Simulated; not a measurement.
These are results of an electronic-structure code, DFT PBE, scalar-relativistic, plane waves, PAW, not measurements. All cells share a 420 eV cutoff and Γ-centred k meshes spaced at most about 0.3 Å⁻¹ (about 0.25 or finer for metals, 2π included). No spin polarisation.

Temperature and zero-point effects are left out.

Question: Order these relaxed structures of Na2YC4 by energy, lowest first, with the energy over the lowest of them.
1. Space group I-4m2 (No. 119), tetragonal, a = 5.691 Å, c = 7.255 Å. Around Na lie 1 C at 2.38 Å, 1 Na at 2.49 Å, 2 Y at 2.90 Å and 4 C at 2.90–2.94 Å; Y has 2 C at 2.31 Å, 4 Na at 2.90 Å and 4 C at 3.37 Å; C on a site of symmetry 2mm is surrounded by 1 C at 1.32 Å and 1 Y at 2.31 Å; C on a site of symmetry -4m2 has 2 Na at 2.38 Å; 1 more site not described.
2. Space group I4/mmm (No. 139), tetragonal, a = 3.307 Å, c = 21.990 Å. Na is surrounded by 4 C at 2.72 Å, 4 Na at 3.31 Å, 8 C at 3.59 Å and 4 Y at 3.83 Å; around Y lie 4 Y at 3.31 Å and 8 Na at 3.83 Å; C has 4 C at 1.65 Å, 4 C at 2.34 Å and 2 Na at 2.72 Å.
3. Space group P4/mmm (No. 123), tetragonal, a = 7.002 Å, c = 4.456 Å. Around Na lie 2 C at 2.43 Å; around Y lie 8 C at 2.47 Å; C is surrounded by 2 C at 1.51 Å, 1 C at 2.13 Å, 1 Na at 2.43 Å and 2 Y at 2.47 Å.

Answer: 3 (0 meV/atom), 1 (639 meV/atom), 2 (694 meV/atom). Counting C atoms around Na and Y (those within 1.25 times the shortest such distance or 1.15 times the sum of covalent radii, 1.27 where that leaves under three; a plus sign parts nearer from farther groups; the shortest distance is added where it exceeds 1.18 times the sum of covalent radii): cell 3 has Na 2, Y 8; cell 1 has Na 1+4, Y 2+4; cell 2 has Na 4, Y 48 from 5.6 Å. Cell 3 holds C–C units of three or more atoms (shortest 1.51 Å); cell 1 holds C–C units of three or more atoms (shortest 1.32 Å); cell 2 holds C–C nets (shortest 1.65 Å). All come from invented guesses. Even the lowest of the cells shown lies +0.77 eV/atom against the elements.

Cells relaxed within their symmetry can be saddle points. Some structure types and database cells were kept out of the candidates from the start, so a known form may be missing.
